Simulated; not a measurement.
Energy ranking of TiGe2Se3 structures

Theory: DFT PBE, scalar-relativistic, plane waves, PAW. All cells share a 420 eV cutoff and Γ-centred k meshes spaced at most about 0.3 Å⁻¹ (about 0.25 or finer for metals, 2π included). Spin is collinear.

Formation energies are uncorrected and refer to the elements' standard structures at the same level.

Temperature and zero-point effects are left out. Larger cells and other orderings weren't all tried, so the list isn't exhaustive. The reference form of Se is held partly by dispersion forces, which this level lacks. The magnetic state reached may not be the lowest.

Invented guesses were relaxed alike, and ends that match in structure, energy and magnetic state were merged. ΔE counts from the first row. Coordination counts Se atoms around Ge and Ti (those within 1.25 times the shortest such distance or 1.15 times the sum of covalent radii, 1.27 where that leaves under three; a plus sign parts nearer from farther groups; the shortest distance is added where it exceeds 1.18 times the sum of covalent radii). The ends were matched against large subsets of the Crystallography Open Database and the Materials Project, so a missing match doesn't prove that a structure is unreported.

```
#           reached from  type and space group  atoms  Å³/atom            coordination  ΔE (meV/atom)  gap on mesh (eV)           moments  in databases
1            random cell      P6/mmm (No. 191)      6     20.1          Ti 2+6, Ge 2+3              0              0.00  parallel, 0.8 μB      no match
2  Sn2Pd3Au type (P-3m1)       P-3m1 (No. 164)      6     19.6            Ti 8, Ge 1+7             44              0.00  parallel, 0.6 μB      no match
3  GdCo3B2 type (P6/mmm)      P6/mmm (No. 191)      6     24.9  Ti 12 from 3.9 Å, Ge 6            658              0.00  parallel, 2.3 μB      no match
```

The lowest: Space group P6/mmm (No. 191), hexagonal, a = 5.090 Å, c = 5.366 Å. Around Ti lie 2 Se at 2.68 Å and 6 Se at 2.94 Å; Ge is surrounded by 2 Se at 2.68 Å, 3 Ge at 2.94 Å and 3 Se at 2.94 Å; Se on a site of symmetry -6m2 is surrounded by 2 Ge at 2.68 Å, 3 Se at 2.94 Å and 3 Ti at 2.94 Å; Se on a site of symmetry 6/mmm has 2 Ti at 2.68 Å and 6 Ge at 2.94 Å. Its energy over the elements is −0.21 eV/atom. It lies below the elements, which doesn't yet make it stable against other compounds or structures. An observed structure of this formula, if there is one, may be missing.

Space group P6/mmm (No. 191). a = 5.090 Å, b = 5.090 Å, c = 5.366 Å, α = 90.00°, β = 90.00°, γ = 120.00°
| atom | site | symmetry | x | y | z |
| --- | --- | --- | --- | --- | --- |
| Ti | 1a | 6/mmm | 0.0000 | 0.0000 | 0.0000 |
| Ge | 2d | -6m2 | 0.3333 | 0.6667 | 0.5000 |
| Se | 2c | -6m2 | 0.3333 | 0.6667 | 0.0000 |
| Se | 1b | 6/mmm | 0.0000 | 0.0000 | 0.5000 |

The second: Space group P-3m1 (No. 164), trigonal, a = 4.940 Å, c = 5.574 Å. Around Ti lie 8 Se at 2.79–2.92 Å and 6 Ge at 3.46 Å; Ge is surrounded by 1 Se at 2.57 Å, 7 Se at 2.97–3.15 Å, 3 Ge at 3.30 Å and 3 Ti at 3.46 Å; Se on a site of symmetry 3m is surrounded by 1 Ge at 2.57 Å, 3 Ti at 2.92 Å, 4 Ge at 3.01–3.15 Å, 3 Se at 3.10 Å and 3 Se at 3.59 Å; Se on a site of symmetry -3m has 2 Ti at 2.79 Å, 6 Ge at 2.97 Å and 6 Se at 3.59 Å. Counting Se atoms around Ge and Ti, the first has Ti 2+6, Ge 2+3 and the second has Ti 8, Ge 1+7. Cells relaxed within their symmetry can be saddle points.

Space group P-3m1 (No. 164). a = 4.940 Å, b = 4.940 Å, c = 5.574 Å, α = 90.00°, β = 90.00°, γ = 120.00°
```tsv
atom	site	symmetry	x	y	z
Ti	1b	-3m.	0.0000	0.0000	0.5000
Ge	2d	3m.	0.3333	0.6667	0.1489
Se	2d	3m.	0.3333	0.6667	0.6091
Se	1a	-3m.	0.0000	0.0000	0.0000
```

Some structure types and database cells were kept out of the candidates from the start, so a known form may be missing.
